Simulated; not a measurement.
ZrAs:

```
Zr As
1.0
     2.94855    0.00000    0.00000
    -1.47428    2.55352    0.00000
     0.00000    0.00000    5.81008
Zr As
1 1
Direct
  0.00000 0.00000 0.38863
  0.00000 0.00000 0.98608
```

The cell was built by a generator and needn't be a form met in nature.

| Item | Value |
| --- | --- |
| Program | unnamed code |
| Task | relaxation of cell and atoms |
| Functional | BLYP |
| Dispersion | D3(BJ) |
| Potentials or basis | built-in PAW |
| Cutoff | 420 eV (not typed: the program's choice for these potentials) |
| k mesh | 10 × 10 × 5 |
| Occupations | fermi-dirac, width 0.05 eV |
| Spin | no spin polarisation |

At the start: volume 21.87 Å³/atom.

**Question.** How do energy, volume and symmetry change on relaxing?

**Answer.** It ends after 9 steps and the volume is 21.64 Å³/atom (-1.1 %); space group P6/mmm (No. 191, to 0.05 Å).

Step by step:
```csv
step,energy change (eV),largest force (eV/Å),volume (Å³)
1,0.0000,5.1655,43.75
2,-1.0664,1.0621,44.23
3,-1.2666,0.1127,42.45
4,-1.2749,0.1271,43.70
5,-1.2764,0.0255,43.44
6,-1.2768,0.0005,43.28
7,-1.2770,0.0002,43.28
8,-1.2770,0.0000,43.28
9,-1.2770,0.0000,43.28
```

Final structure:
```yaml
crystal:
  lattice:
    - [3.05341, 0.00000, 0.00000]
    - [-1.52670, 2.64433, 0.00000]
    - [0.00000, 0.00000, 5.35972]
  atoms:
    - { symbol: Zr, position: [0.00000, 0.00000, 0.43736] }
    - { symbol: As, position: [0.00000, 0.00000, 0.93736] }
```

Caveat: the plane-wave basis is chosen anew once the cell has moved, so the energies of steps on either side of that aren't comparable; the PAW data sets come from PBE, with cores solved anew for the run's functional, which leaves a small shift of forces and pressure.

Cost: the BLYP+D3(BJ) cell relaxation behind this (2 atoms in its input) took 18 s (wall time) on 2 threads of Arm Neoverse V2, with a peak memory of 0.36 GiB. Command: `dft run input.yaml --threads 2 --pin off --max-ram 5632MiB --backend cpu --events-out ev --progress --plain --runs-dir out`. The host was shared with other jobs. The program was a development build.
